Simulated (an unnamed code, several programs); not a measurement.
BaH2 (rutile), relaxed with r2SCAN in the unnamed code (plane waves, PAW): space group P4_2/mnm (No. 136), tetragonal; conventional cell a = 5.875 Å, c = 4.379 Å, 25.19 Å³ an atom. Around Ba lie 6 H at 2.63–2.67 Å; around H lie 3 Ba at 2.63–2.67 Å. The cell was then scaled with its shape and fractional coordinates held, which makes it stiffer than a relaxed compression. The calculation is spin-unpolarised, and the structure need not be a phase that has been made.

```csv
V (Å³/atom),E (meV/atom)
23.681,7.03
24.437,1.65
25.192,0.00
26.704,6.01
```

Question: Pass a cubic E = c₀ + c₁u + c₂u² + c₃u³, with u = V − 25.004 Å³, through these points.

Answer: c₀ = 0.09, c₁ = -1.020, c₂ = 2.956, c₃ = -0.1806 (meV and Å³).

Question: Where is the minimum, and what bulk modulus follows?

Answer: dE/du = 0 at u = +0.175, so V₀ = 25.18 Å³. B = V₀ d²E/dV² = 25.18 × (2c₂ + 6c₃u) = 25.18 × 5.722 = 144 meV/Å³, and 1 meV/Å³ is 0.16022 GPa: 23 GPa. A third-order Birch-Murnaghan fit to all five points gives 25.18 Å³ and 23 GPa.

Question: Predict the energy and the pressure at the withheld volume, 25.948 Å³.

Answer: With u = +0.944: E ≈ 1.61 meV and P = −dE/dV ≈ -0.65 GPa. The run gives 1.60 meV and, from its stress, -0.65 GPa.

Cost: 5 of the runs behind this (r2SCAN single point; inputs of 6 atoms) needed 5.5 to 5.8 s of wall time each (median 5.7 s), on 2 threads of Arm Neoverse V2. Launch command: `dft run input.yaml --threads 2 --pin off --max-ram 3686MiB --backend cpu --events-out ev --progress --plain --runs-dir out`. The hosts were shared with other jobs. The unnamed code was a development build.
